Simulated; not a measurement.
The calculation used DFT PBE, scalar-relativistic, plane waves, PAW. Cutoff 420 eV, Γ-centred meshes of about 0.25 Å⁻¹ or finer for metals and 0.3 Å⁻¹ for insulators (2π included), Gaussian smearing. Collinear spin where magnetic atoms keep a moment.

All energies are static (0 K, no zero-point motion).

Compare these two cells of CsLiCr2Te2S3, each relaxed at this level.

A. (ferromagnetic moments up to 2.9 μB)

```
CELL_PARAMETERS angstrom
7.05684 0.00000 0.00000
0.00000 3.98060 0.00000
-2.67333 0.00000 8.68168
ATOMIC_POSITIONS crystal
Cs 0.07739 0.00000 0.37706
Li 0.86424 0.50000 0.78883
Cr 0.12646 0.00000 0.94616
Cr 0.59290 0.50000 0.97165
Te 0.50838 0.00000 0.15270
Te 0.55612 0.00000 0.74893
S 0.87426 0.00000 0.68502
S 0.25176 0.50000 0.84401
S 0.96294 0.50000 0.05357
```

B. (ferromagnetic moments up to 2.7 μB)

```
CELL_PARAMETERS angstrom
3.60358 0.00000 0.00000
-1.80179 3.12079 0.00000
0.00000 0.00000 19.06651
ATOMIC_POSITIONS crystal
Cs 0.00000 0.00000 0.37399
Li 0.66667 0.33333 0.01607
Cr 0.00000 0.00000 0.86637
Cr 0.33333 0.66667 0.16833
Te 0.33333 0.66667 0.53891
Te 0.66667 0.33333 0.77275
S 0.00000 0.00000 0.10030
S 0.33333 0.66667 0.92919
S 0.66667 0.33333 0.23408
```

**Question.** Which would you expect to be lower, and how large is the difference?

**Answer.** B is lower, by 11 meV/atom. A has space group Pm (No. 6), 27.1 Å³/atom and a gap of 0.46 eV on its mesh; B has space group P3m1 (No. 156), 23.8 Å³/atom and no gap. In A, Cs has 3 S at 3.44–3.50 Å, 3 Te at 3.93–4.13 Å, 2 Cs at 3.98 Å and 1 Cr at 4.03 Å; around Li lie 3 S at 2.21–2.30 Å, 1 S at 2.63 Å, 3 Cr at 2.81–2.88 Å and 2 Te at 2.89 Å; around Cr on its first site lie 5 S at 2.47–2.63 Å, 1 Te at 2.79 Å, 2 Li at 2.81 Å, 4 Cr at 3.79–3.98 Å, 2 Te at 3.89–3.95 Å and 1 Cs at 4.03 Å; Te on its first site has 3 Cr at 2.76–2.79 Å, 2 S at 3.48 Å, 3 Te at 3.78–3.98 Å, 2 Cs at 3.93–4.13 Å and 4 S at 4.09–4.19 Å; around S on its first site lie 2 Li at 2.21 Å, 1 Te at 2.48 Å, 1 Cr at 2.51 Å, 2 S at 3.30 Å and 1 Cs at 3.50 Å; 4 more sites not described. In B, Cs has 3 S at 3.38 Å, 6 Cs at 3.60 Å and 3 Te at 3.77 Å; around Li lie 6 S at 2.63–2.66 Å; Cr on its first site is surrounded by 3 S at 2.40 Å and 3 Te at 2.74 Å; Te on its first site has 6 Te at 3.60 Å and 3 Cs at 3.77 Å; S on its first site has 3 Cr at 2.45 Å and 3 Li at 2.63 Å; 4 more sites not described. Both come from trial cells of a structure search.

The k mesh leaves some 4 meV/atom of noise in the energy of each metallic cell. Weakly bound directions are ill-defined at this level, which has no dispersion term (P3m1), and this can change margins and order among such cells. Spin–orbit coupling, which can matter for Te, is left out. Kohn–Sham gaps at this level usually fall short of measured ones. The missing spin–orbit coupling can work the other way here. No Hubbard U is applied to the 3d shell of Cr. The magnetic state reached may not be the lowest. With atoms moved at random, A and B came back. Some candidate types were left out of the draw beforehand, so a known form may be missing.

Timing: of two of the runs behind this (PBE cell relaxation; inputs of 9 atoms), the shorter took 12 min of wall time and the longer 29 min, on one thread of Intel Xeon Platinum 8488C (Sapphire Rapids). Launch command: `dft run input.yaml --threads 1 --pin off --max-ram 2816MiB --backend cpu --events-out ev --progress --plain --runs-dir out`. The hosts were shared, so the times are rough. The program was a development build.
